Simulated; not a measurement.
# What moves the pressure of Sc?

```
CELL_PARAMETERS angstrom
-1.83873 1.83873 1.83873
1.83873 -1.83873 1.83873
1.83873 1.83873 -1.83873
ATOMIC_POSITIONS crystal
Sc 0.00000 0.00000 0.00000
```

The cell was built from the bcc type and relaxed in the same program, and has space group Im-3m; it needn't be a known or the stable phase.

Spin polarisation is left out, and whether a magnetic state lies lower isn't shown here.

Computed with an electronic-structure code, DFT, PBE, all-electron LAPW, scalar-relativistic.

The runs use a Γ-centred 13×13×13 k mesh, Fermi–Dirac smearing of 0.05 eV, basis error target 1 meV/atom, no spin polarisation.

In this reference run the pressure is 0.0 GPa (positive in compression). Each change below is made alone, on the same k mesh, with fractional coordinates held unless an atom is moved; x, y and z are the Cartesian axes.

Question: Order the changes by the shift of the pressure, most negative first.
A. no relativity
B. volume scaled by 0.98
C. volume scaled by 1.02
D. functional pbesol
E. functional lda
F. functional r2scan

Answer: E (-4.7 GPa), D (-2.1 GPa), C (-1.0 GPa), A (+0.1 GPa), F (+0.5 GPa), B (+1.1 GPa).

Cost: 7 timed runs behind this needed 3.2 to 5.4 s of wall time each (median 4 s), on one thread (processor not recorded). The program was a development build.
